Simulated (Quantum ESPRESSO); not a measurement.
# ZnS (F-43m): zone-centre phonons, part 3 of 4

Which modes does ZnS (F-43m) have at the zone centre?

Quantum ESPRESSO 7.5; DFT LDA, scalar-relativistic, plane waves, PseudoDojo norm-conserving pseudopotentials.

So far. Step 6 (Modes with the sum rule): The rule moves no optical mode by more than 0.1 cm⁻¹. Step 7 (Modes along a direction of q (1 0 0)): The field moves one mode, from 291 to 347 cm⁻¹; the others stay.

The database entry behind the starting cell differs from later determinations by our own check (about 0.1 % short), so it need not match the best structure at ambient conditions.

**9. Linear response at Γ, volume × 0.94**

It starts from a fresh copy of the ground state of step 8.

Contents of ph.in:

```
phonons
&INPUTPH
  prefix = 'x'
  outdir = './tmp'
  fildyn = 's.dyn'
  tr2_ph = 1.0d-18
  epsil  = .true.
/
0.000000000000 0.000000000000 0.000000000000
```

Started as:

```
$ OMP_NUM_THREADS=1 mpirun -n 4 ph.x -nk 4 -in ph.in > ph.out
```

The log of the run:

```text
[banners, grids, parts of the stress and lines that vanish by symmetry left out]
[banner, memory and clock lines left out]
Program PHONON v.7.5

     ./tmp/x.save/

     IMPORTANT: XC functional enforced from input :
     Exchange-correlation= PW
                           (   1   4   0   0   0   0   0)
     Any further DFT definition will be discarded
     Please, verify this is what you really want

     G-vector sticks info

     Reading collected, re-writing distributed wavefunctions in ./tmp/

     Number and degeneracy of irreps per q-point
       N         xq(1)         xq(2)         xq(3)   N irreps
       1   0.000000000   0.000000000   0.000000000       2
        3   3

     Calculation of q =    0.0000000   0.0000000   0.0000000

     phonons

     bravais-lattice index     =            0
     lattice parameter (alat)  =       6.9342  a.u.
     unit-cell volume          =     235.7661 (a.u.)^3
     number of atoms/cell      =            2
     number of atomic types    =            2
     kinetic-energy cut-off    =      92.0000  Ry
     charge density cut-off    =     368.0000  Ry
     convergence threshold     =      1.0E-18
     beta                      =       0.7000
     number of iterations used =            4
     Exchange-correlation= PW
                           (   1   4   0   0   0   0   0)

     celldm(1)=    6.93424  celldm(2)=    0.00000  celldm(3)=    0.00000
     celldm(4)=    0.00000  celldm(5)=    0.00000  celldm(6)=    0.00000

     crystal axes: (cart. coord. in units of alat)
               a(1) = ( -0.7071  0.0000  0.7071 )
               a(2) = (  0.0000  0.7071  0.7071 )
               a(3) = ( -0.7071  0.7071  0.0000 )

     reciprocal axes: (cart. coord. in units 2 pi/alat)
               b(1) = ( -0.7071 -0.7071  0.7071 )
               b(2) = (  0.7071  0.7071  0.7071 )
               b(3) = ( -0.7071  0.7071 -0.7071 )

     Atoms inside the unit cell:

     Cartesian axes

     site n.  atom      mass           positions (alat units)
        1  Zn     65.3800   tau(    1) = (   -0.35355    0.35355    0.35355  )
        2  S      32.0600   tau(    2) = (    0.00000    0.00000    0.00000  )

     Computing dynamical matrix for
                    q = (   0.0000000   0.0000000   0.0000000 )

     25 Sym.Ops. (with q -> -q+G )

     G cutoff =  448.2143  (  27989 G-vectors)     FFT grid: ( 45, 45, 45)
     number of k points=    29
                       cart. coord. in units 2pi/alat
        k(    1) = (   0.0000000   0.0000000   0.0000000), wk =   0.0039062
        k(    2) = (  -0.0883883   0.0883883  -0.0883883), wk =   0.0312500
        k(    3) = (  -0.1767767   0.1767767  -0.1767767), wk =   0.0312500
        [... further k-points left out ...]

     PseudoPot. # 1 for Zn read from file:
     ./pseudo/Zn.upf
     Pseudo is Norm-conserving + core correction, Zval = 20.0
     Using radial grid of 1296 points,  6 beta functions with:
                l(1) =   0
                l(2) =   0
                l(3) =   1
                l(4) =   1
                l(5) =   2
                l(6) =   2

     PseudoPot. # 2 for S  read from file:
     ./pseudo/S.upf
     Pseudo is Norm-conserving + core correction, Zval =  6.0
     Using radial grid of 1132 points,  6 beta functions with:
                l(1) =   0
                l(2) =   0
                l(3) =   1
                l(4) =   1
                l(5) =   2
                l(6) =   2

     Mode symmetry, T_d (-43m)  point group:

     Electric field:
     Dielectric constant
     Born effective charges as d Force / d E

     Atomic displacements:
     There are    2 irreducible representations

     Representation     1      3 modes -  To be done

     Representation     2      3 modes -  To be done

     Alpha used in Ewald sum =   2.8000

     Electric Fields Calculation

      iter #   1   av.it.:   9.2
      thresh= 1.000E-02 alpha_mix =  0.700 |ddv_scf|^2 =  1.321E-07

      iter #   2   av.it.:  17.5
      thresh= 3.635E-05 alpha_mix =  0.700 |ddv_scf|^2 =  1.289E-08

      iter #   3   av.it.:  17.1
      thresh= 1.135E-05 alpha_mix =  0.700 |ddv_scf|^2 =  9.308E-11

      iter #   4   av.it.:  17.6
      thresh= 9.648E-07 alpha_mix =  0.700 |ddv_scf|^2 =  2.810E-12

      iter #   5   av.it.:  17.7
      thresh= 1.676E-07 alpha_mix =  0.700 |ddv_scf|^2 =  1.085E-13

      iter #   6   av.it.:  17.5
      thresh= 3.295E-08 alpha_mix =  0.700 |ddv_scf|^2 =  7.677E-16

      iter #   7   av.it.:  17.6
      thresh= 2.771E-09 alpha_mix =  0.700 |ddv_scf|^2 =  1.420E-17

      iter #   8   av.it.:  18.3
      thresh= 3.768E-10 alpha_mix =  0.700 |ddv_scf|^2 =  5.378E-20

     End of electric fields calculation

          Dielectric constant in cartesian axis

          (       6.328296480      -0.000000000      -0.000000000 )
          (      -0.000000000       6.328296480      -0.000000000 )
          (      -0.000000000      -0.000000000       6.328296480 )

          Effective charges (d Force / dE) in cartesian axis without acoustic sum rule applied (asr)

           atom    1  Zn    Mean Z*:        1.81887
      Ex  (        1.81887        0.00000        0.00000 )
      Ey  (        0.00000        1.81887       -0.00000 )
      Ez  (        0.00000       -0.00000        1.81887 )
           atom    2  S     Mean Z*:       -1.83865
      Ex  (       -1.83865        0.00000       -0.00000 )
      Ey  (       -0.00000       -1.83865       -0.00000 )
      Ez  (       -0.00000       -0.00000       -1.83865 )

          Effective charges Sum: Mean:       -0.01978
             -0.01978        0.00000        0.00000
              0.00000       -0.01978       -0.00000
              0.00000       -0.00000       -0.01978

          Effective charges (d Force / dE) in cartesian axis with asr applied:
           atom    1  Zn    Mean Z*:        1.82876
      E*x (        1.82876        0.00000        0.00000 )
      E*y (        0.00000        1.82876        0.00000 )
      E*z (        0.00000       -0.00000        1.82876 )
           atom    2  S     Mean Z*:       -1.82876
      E*x (       -1.82876       -0.00000       -0.00000 )
      E*y (       -0.00000       -1.82876       -0.00000 )
      E*z (       -0.00000        0.00000       -1.82876 )

     Representation #   1 modes #   1   2   3

     Self-consistent Calculation

      iter #   1   av.it.:   8.7
      thresh= 1.000E-02 alpha_mix =  0.700 |ddv_scf|^2 =  1.122E-07

      iter #   2   av.it.:  17.8
      thresh= 3.349E-05 alpha_mix =  0.700 |ddv_scf|^2 =  1.107E-08

      iter #   3   av.it.:  17.5
      thresh= 1.052E-05 alpha_mix =  0.700 |ddv_scf|^2 =  1.257E-10

      iter #   4   av.it.:  17.0
      thresh= 1.121E-06 alpha_mix =  0.700 |ddv_scf|^2 =  3.969E-13

      iter #   5   av.it.:  18.1
      thresh= 6.300E-08 alpha_mix =  0.700 |ddv_scf|^2 =  3.021E-15

      iter #   6   av.it.:  18.3
      thresh= 5.496E-09 alpha_mix =  0.700 |ddv_scf|^2 =  8.929E-17

[...]
End of self-consistent calculation

     Convergence has been achieved

     Representation #   2 modes #   4   5   6

     Self-consistent Calculation

[...]
iter #   3   av.it.:  18.1
      thresh= 8.773E-05 alpha_mix =  0.700 |ddv_scf|^2 =  2.711E-09

      iter #   4   av.it.:  18.3
      thresh= 5.207E-06 alpha_mix =  0.700 |ddv_scf|^2 =  2.106E-10

      iter #   5   av.it.:  18.4
      thresh= 1.451E-06 alpha_mix =  0.700 |ddv_scf|^2 =  1.183E-12

      iter #   6   av.it.:  19.0
      thresh= 1.088E-07 alpha_mix =  0.700 |ddv_scf|^2 =  3.919E-15

      iter #   7   av.it.:  18.6
      thresh= 6.260E-09 alpha_mix =  0.700 |ddv_scf|^2 =  1.752E-16

      iter #   8   av.it.:  18.7
      thresh= 1.324E-09 alpha_mix =  0.700 |ddv_scf|^2 =  2.130E-18

      iter #   9   av.it.:  18.4
      thresh= 1.460E-10 alpha_mix =  0.700 |ddv_scf|^2 =  1.057E-20

     End of self-consistent calculation

     Convergence has been achieved

     Number of q in the star =    1
     List of q in the star:
          1   0.000000000   0.000000000   0.000000000

          Dielectric constant in cartesian axis

          (       6.328296480      -0.000000000      -0.000000000 )
          (      -0.000000000       6.328296480      -0.000000000 )
          (      -0.000000000      -0.000000000       6.328296480 )

          Effective charges (d Force / dE) in cartesian axis without acoustic sum rule applied (asr)

           atom    1  Zn    Mean Z*:        1.81887
      Ex  (        1.81887        0.00000        0.00000 )
      Ey  (        0.00000        1.81887       -0.00000 )
      Ez  (        0.00000       -0.00000        1.81887 )
           atom    2  S     Mean Z*:       -1.83865
      Ex  (       -1.83865        0.00000       -0.00000 )
      Ey  (       -0.00000       -1.83865       -0.00000 )
      Ez  (       -0.00000       -0.00000       -1.83865 )

          Effective charges Sum: Mean:       -0.01978
             -0.01978        0.00000        0.00000
              0.00000       -0.01978       -0.00000
              0.00000       -0.00000       -0.01978

          Effective charges (d Force / dE) in cartesian axis with asr applied:
           atom    1  Zn    Mean Z*:        1.82876
      E*x (        1.82876        0.00000        0.00000 )
      E*y (        0.00000        1.82876        0.00000 )
      E*z (        0.00000       -0.00000        1.82876 )
           atom    2  S     Mean Z*:       -1.82876
      E*x (       -1.82876       -0.00000       -0.00000 )
      E*y (       -0.00000       -1.82876       -0.00000 )
      E*z (       -0.00000        0.00000       -1.82876 )

     Diagonalizing the dynamical matrix

     q = (    0.000000000   0.000000000   0.000000000 )

 **************************************************************************
     freq (    1) =      -0.087628 [THz] =      -2.922969 [cm-1]
     freq (    2) =      -0.087628 [THz] =      -2.922969 [cm-1]
     freq (    3) =      -0.087628 [THz] =      -2.922969 [cm-1]
     freq (    4) =       9.694484 [THz] =     323.373192 [cm-1]
     freq (    5) =       9.694484 [THz] =     323.373192 [cm-1]
     freq (    6) =       9.694484 [THz] =     323.373192 [cm-1]
 **************************************************************************

     Mode symmetry, T_d (-43m)  point group:

     freq (   1-   3) =         -2.9  [cm-1]   --> T_2  G_15 P_4   I+R
     freq (   4-   6) =        323.4  [cm-1]   --> T_2  G_15 P_4   I+R
```

Run time: 5.1 min. Hardware: 4 MPI ranks of Arm Neoverse V1, shared host; 20 min of CPU time.

Numbers from this step:

| Quantity | Value |
| --- | --- |
| miss of the charge sum rule | 0.01978 e |
| largest acoustic frequency at the zone centre before the sum rule | -2.92 cm⁻¹ |
| highest optical zone-centre mode (no LO-TO term) | 323.4 cm⁻¹ |
| lowest optical zone-centre mode | 323.4 cm⁻¹ |
| mean high-frequency dielectric constant | 6.328 |
| largest Born charge in size (third of the trace) | 1.839 e |

Born charge (rows field, columns displacement), before the sum rule (e), principal values of the symmetric part by kind of site:

```
atom  atoms with these values    low  middle   high   mean
 Zn1                        1   1.82    1.82   1.82   1.82
  S2                        1  -1.84   -1.84  -1.84  -1.84
```

In full for S2:

```
-1.84  0.00  0.00
 0.00 -1.84  0.00
 0.00  0.00 -1.84
```

High-frequency dielectric tensor:

```
6.33 0.00 0.00
0.00 6.33 0.00
0.00 0.00 6.33
```

The highest optical mode without the LO-TO term lies at 323.4 cm⁻¹.

**10. Ground state, volume × 0.97**

Contents of scf.in:

```
&CONTROL
  calculation = 'scf'
  prefix      = 'x'
  outdir      = './tmp'
  pseudo_dir  = './pseudo'
  tprnfor     = .true.
  tstress     = .true.
/
&SYSTEM
  ibrav       = 0
  nat         = 2
  ntyp        = 2
  ecutwfc     = 92.0
  occupations = 'fixed'
  nbnd        = 15
/
&ELECTRONS
  conv_thr         = 1.0d-12
  mixing_beta      = 0.7
  electron_maxstep = 100
/
ATOMIC_SPECIES
 Zn     65.3800  Zn.upf
 S      32.0600  S.upf
CELL_PARAMETERS angstrom
    -2.622001192    0.000000000    2.622001192
     0.000000000    2.622001192    2.622001192
    -2.622001192    2.622001192    0.000000000
ATOMIC_POSITIONS crystal
 Zn     0.250000000   0.250000000   0.250000000
 S      0.000000000   0.000000000   0.000000000
K_POINTS automatic
 8 8 8 0 0 0
```

Started as:

```
$ OMP_NUM_THREADS=1 mpirun -n 4 pw.x -nk 4 -in scf.in > scf.out
```

The log of the run:

```text
[banners, grids, parts of the stress and lines that vanish by symmetry left out]
[banner, memory and clock lines left out]
Program PWSCF v.7.5

[...]
kinetic-energy cutoff     =      92.0000  Ry
     charge density cutoff     =     368.0000  Ry
     scf convergence threshold =      1.0E-12
[...]
Exchange-correlation= SLA  PW   NOGX NOGC
                           (   1   4   0   0   0   0   0)
[...]
24 Sym. Ops. (no inversion) found
[...]
number of k points=    29
[...]
End of self-consistent calculation
[...]
highest occupied, lowest unoccupied level (ev):     8.4090   10.6702
!    total energy              =    -440.08000051 Ry
[...]
convergence has been achieved in  10 iterations
[...]
atom    1 type  1   force =     0.00000000   -0.00000000    0.00000000
     atom    2 type  2   force =     0.00000000   -0.00000000    0.00000000
     Total force =     0.000000     Total SCF correction =     0.000000
[...]
total   stress  (Ry/bohr**3)                   (kbar)     P=       27.73
[...]
XML data file, charge density, pseudopotentials, collected wavefunctions
```

The job ended after 9.9 s (4 MPI ranks).

Numbers from this step:

* volume per atom: 18.03 Å³
* pressure: 2.773 GPa
* gap on the k-mesh: 2.261 eV

**11. Linear response at Γ, volume × 0.97**

It starts from a fresh copy of the ground state of step 10.

ph.in is that of step 9.

Started as:

```
$ OMP_NUM_THREADS=1 mpirun -n 4 ph.x -nk 4 -in ph.in > ph.out
```

The log of the run:

```text
[banners, grids, parts of the stress and lines that vanish by symmetry left out]
[banner, memory and clock lines left out]
Program PHONON v.7.5

[...]
Exchange-correlation= PW
                           (   1   4   0   0   0   0   0)
[...]
kinetic-energy cut-off    =      92.0000  Ry
     charge density cut-off    =     368.0000  Ry
     convergence threshold     =      1.0E-18
[...]
Exchange-correlation= PW
                           (   1   4   0   0   0   0   0)
[...]
q = (   0.0000000   0.0000000   0.0000000 )
     25 Sym.Ops. (with q -> -q+G )
     G cutoff =  457.7007  (  29003 G-vectors)     FFT grid: ( 45, 45, 45)
     number of k points=    29
[...]
Mode symmetry, T_d (-43m)  point group:
[...]
Dielectric constant
[...]
End of electric fields calculation
          Dielectric constant in cartesian axis
          (       6.331456279      -0.000000000      -0.000000000 )
[...]
Ey  (        0.00000        1.86541       -0.00000 )
      Ez  (        0.00000       -0.00000        1.86541 )
           atom    2  S     Mean Z*:       -1.88485
      Ex  (       -1.88485        0.00000       -0.00000 )
      Ey  (       -0.00000       -1.88485       -0.00000 )
      Ez  (       -0.00000        0.00000       -1.88485 )
          Effective charges Sum: Mean:       -0.01944
[...]
Effective charges (d Force / dE) in cartesian axis with asr applied:
           atom    1  Zn    Mean Z*:        1.87513
[...]
atom    2  S     Mean Z*:       -1.87513
[...]
q = (    0.000000000   0.000000000   0.000000000 )
[...]
freq (    1) =      -0.054429 [THz] =      -1.815572 [cm-1]
     freq (    2) =      -0.054429 [THz] =      -1.815572 [cm-1]
     freq (    3) =      -0.054429 [THz] =      -1.815572 [cm-1]
     freq (    4) =       9.197937 [THz] =     306.810169 [cm-1]
     freq (    5) =       9.197937 [THz] =     306.810169 [cm-1]
     freq (    6) =       9.197937 [THz] =     306.810169 [cm-1]
[...]
Mode symmetry, T_d (-43m)  point group:
     freq (   1-   3) =         -1.8  [cm-1]   --> T_2  G_15 P_4   I+R
     freq (   4-   6) =        306.8  [cm-1]   --> T_2  G_15 P_4   I+R
```

Elapsed: 5.2 min, on 4 MPI ranks.

Numbers from this step:

* miss of the charge sum rule: 0.01944 e
* largest acoustic frequency at the zone centre before the sum rule: -1.82 cm⁻¹
* highest optical zone-centre mode (no LO-TO term): 306.8 cm⁻¹
* lowest optical zone-centre mode: 306.8 cm⁻¹
* mean high-frequency dielectric constant: 6.332
* largest Born charge in size (third of the trace): 1.885 e

Born charge (rows field, columns displacement), before the sum rule (e), principal values of the symmetric part by kind of site:

```
atom  atoms with these values    low  middle   high   mean
 Zn1                        1   1.87    1.87   1.87   1.87
  S2                        1  -1.88   -1.88  -1.88  -1.88
```

In full for Zn1:

```
1.87 0.00 0.00
0.00 1.87 0.00
0.00 0.00 1.87
```

The highest optical mode without the LO-TO term lies at 306.8 cm⁻¹, -16.6 from the run before.

**12. Ground state, volume × 1.03**

Changes to scf.in since step 10:

```diff
@@ -25,5 +25,5 @@
 CELL_PARAMETERS angstrom
-    -2.622001192    0.000000000    2.622001192
-     0.000000000    2.622001192    2.622001192
-    -2.622001192    2.622001192    0.000000000
+    -2.674985188    0.000000000    2.674985188
+     0.000000000    2.674985188    2.674985188
+    -2.674985188    2.674985188    0.000000000
 ATOMIC_POSITIONS crystal
```

Started as:

```
$ OMP_NUM_THREADS=1 mpirun -n 4 pw.x -nk 4 -in scf.in > scf.out
```

The log of the run:

```text
[banners, grids, parts of the stress and lines that vanish by symmetry left out]
[banner, memory and clock lines left out]
Program PWSCF v.7.5

[...]
kinetic-energy cutoff     =      92.0000  Ry
     charge density cutoff     =     368.0000  Ry
     scf convergence threshold =      1.0E-12
[...]
Exchange-correlation= SLA  PW   NOGX NOGC
                           (   1   4   0   0   0   0   0)
[...]
24 Sym. Ops. (no inversion) found
[...]
number of k points=    29
[...]
End of self-consistent calculation
[...]
highest occupied, lowest unoccupied level (ev):     7.4764    9.4672
!    total energy              =    -440.08007599 Ry
[...]
convergence has been achieved in  11 iterations
[...]
atom    1 type  1   force =     0.00000000    0.00000000   -0.00000000
     atom    2 type  2   force =    -0.00000000   -0.00000000    0.00000000
     Total force =     0.000000     Total SCF correction =     0.000000
[...]
total   stress  (Ry/bohr**3)                   (kbar)     P=      -23.55
[...]
XML data file, charge density, pseudopotentials, collected wavefunctions
```

Elapsed: 11 s, on 4 MPI ranks; 43 s of CPU time.

This step gave:

```
volume per atom   : 19.14 Å³
pressure          : -2.355 GPa
gap on the k-mesh : 1.991 eV
```

**13. Linear response at Γ, volume × 1.03**

It starts from a fresh copy of the ground state of step 12.

ph.in is that of step 11.

Started as:

```
$ OMP_NUM_THREADS=1 mpirun -n 4 ph.x -nk 4 -in ph.in > ph.out
```

The log of the run:

```text
[banners, grids, parts of the stress and lines that vanish by symmetry left out]
[banner, memory and clock lines left out]
Program PHONON v.7.5

[...]
Exchange-correlation= PW
                           (   1   4   0   0   0   0   0)
[...]
kinetic-energy cut-off    =      92.0000  Ry
     charge density cut-off    =     368.0000  Ry
     convergence threshold     =      1.0E-18
[...]
Exchange-correlation= PW
                           (   1   4   0   0   0   0   0)
[...]
q = (   0.0000000   0.0000000   0.0000000 )
     25 Sym.Ops. (with q -> -q+G )
     G cutoff =  476.3855  (  30827 G-vectors)     FFT grid: ( 45, 45, 45)
     number of k points=    29
[...]
Mode symmetry, T_d (-43m)  point group:
[...]
Dielectric constant
[...]
End of electric fields calculation
          Dielectric constant in cartesian axis
          (       6.379352706      -0.000000000       0.000000000 )
[...]
Ey  (       -0.00000        1.95199        0.00000 )
      Ez  (       -0.00000        0.00000        1.95199 )
           atom    2  S     Mean Z*:       -1.97126
      Ex  (       -1.97126       -0.00000        0.00000 )
      Ey  (        0.00000       -1.97126       -0.00000 )
      Ez  (        0.00000       -0.00000       -1.97126 )
          Effective charges Sum: Mean:       -0.01927
[...]
Effective charges (d Force / dE) in cartesian axis with asr applied:
           atom    1  Zn    Mean Z*:        1.96162
[...]
atom    2  S     Mean Z*:       -1.96162
[...]
q = (    0.000000000   0.000000000   0.000000000 )
[...]
freq (    1) =       0.089380 [THz] =       2.981399 [cm-1]
     freq (    2) =       0.089380 [THz] =       2.981399 [cm-1]
     freq (    3) =       0.089380 [THz] =       2.981399 [cm-1]
     freq (    4) =       8.286578 [THz] =     276.410480 [cm-1]
     freq (    5) =       8.286578 [THz] =     276.410480 [cm-1]
     freq (    6) =       8.286578 [THz] =     276.410480 [cm-1]
[...]
Mode symmetry, T_d (-43m)  point group:
     freq (   1-   3) =          3.0  [cm-1]   --> T_2  G_15 P_4   I+R
     freq (   4-   6) =        276.4  [cm-1]   --> T_2  G_15 P_4   I+R
```

Elapsed: 5.3 min, on 4 MPI ranks.

Read from the output:

```yaml
miss_of_the_charge_sum_rule: 0.01927 e
largest_acoustic_frequency_at_the_zone_centre_before_the_sum_rule: 2.98 cm⁻¹
highest_optical_zone_centre_mode_no_lo_to_term: 276.4 cm⁻¹
lowest_optical_zone_centre_mode: 276.4 cm⁻¹
mean_high_frequency_dielectric_constant: 6.379
largest_born_charge_in_size_third_of_the_trace: 1.971 e
```

Born charge (rows field, columns displacement), before the sum rule (e), principal values of the symmetric part by kind of site:

```
atom  atoms with these values    low  middle   high   mean
 Zn1                        1   1.95    1.95   1.95   1.95
  S2                        1  -1.97   -1.97  -1.97  -1.97
```

In full for S2:

```
-1.97  0.00  0.00
 0.00 -1.97  0.00
 0.00  0.00 -1.97
```

The highest optical mode without the LO-TO term lies at 276.4 cm⁻¹, -30.4 from the run before.

(Part 3 of 4 ends here.)

[Host names and launcher messages were left out of these logs when they were recorded.]

[Logs are printed without paths, hosts, clocks, repeated set-up lines and the standing remarks that a program may print on its own settings, such as how far it seeks lower states.]

[Hosts, paths, dates, database ids (printed as entryN), source tags and the programs' standing remarks are cut or masked in the printed files.]
